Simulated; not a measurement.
AlGaP₂, ordered on the zincblende lattice (R3m) with 4 atoms a cell, relaxed with r2SCAN: 8 runs in a PAW code, each a construction of maximally localised Wannier functions. Space group R3m (No. 160), trigonal; conventional cell a = 3.865 Å, c = 18.934 Å, 20.41 Å³ an atom. Around Al lie 4 P at 2.37 Å; around Ga lie 4 P at 2.37 Å; around P lie 3 Al at 2.37 Å and 1 Ga at 2.37 Å; around P lie 3 Ga at 2.37 Å and 1 Al at 2.37 Å. Computed, not measured; no magnetism was allowed, and whether the structure is a known phase isn't checked.

```xyz
4
Lattice="1.9325 1.1158 6.3113 -1.9325 1.1158 6.3113 0.0000 -2.2315 6.3113" Properties=species:S:1:pos:R:3 pbc="T T T"
Al    1.9325    1.1158    6.3149
Ga    0.0000    0.0000    9.4649
P     0.0000    0.0000    7.0984
P     0.0000    0.0000   16.5676
```

Windows count from the top of the filled bands; a dash means that no such window was set (without an outer window there is no disentanglement). Rows marked drawn have settings drawn at random (some not listed).

```csv
functional,SCF mesh,trial orbitals,functions,mesh,window (eV),frozen (eV),settings,Ω total (Å²),Ω invariant (Å²),largest spread (Å²),least projectability,"interpolation miss of the model's filled bands (eV, to the nearest computed level)"
PBE,6×6×6,"P s, P p",8,6×6×6,–,–,chosen,14.91,13.70,2.02,0.73,0.086
PBE,6×6×6,"P s, P p",8,4×4×4,–,–,chosen,13.68,12.39,1.92,0.75,0.232
PBE,6×6×6,"P s, P p",8,8×8×8,–,–,chosen,15.43,14.29,2.05,0.73,0.038
PBE,6×6×6,P p,6,6×6×6,–,–,chosen,17.92,17.11,3.21,0.56,0.085
r2SCAN,6×6×6,"P s, P p",8,6×6×6,–,–,chosen,14.50,13.28,1.95,0.75,0.072
HSE06,6×6×6,"P s, P p",8,6×6×6,–,–,chosen,14.12,12.95,1.90,0.76,–
HSE06,6×6×6,P p,6,6×6×6,–,–,chosen,17.13,16.38,3.04,0.59,–
PBE,6×6×6,"P s, P p (plain search)",8,6×6×6,–,–,drawn,16.49,13.70,2.87,0.73,0.087
```

A dash in the last column means that the miss wasn't evaluated.

For P s, P p with PBE the spread goes 13.68 Å² (4×4×4), 14.91 Å² (6×6×6), 15.43 Å² (8×8×8): finite differences on a coarse mesh understate it.

The runs are scalar-relativistic, without spin-orbit coupling.

Time and hardware: 8 timed runs behind this (inputs of 4 atoms) took 3.5 s to 7.2 min of wall time each (median 5.1 s), on 4 threads of Arm Neoverse V1. Launch command: `dft run input.yaml --threads 4 --pin off --max-ram 3686MiB --backend cpu --events-out ev --progress --plain --runs-dir out`. The hosts were shared with other jobs. The program was a development build.
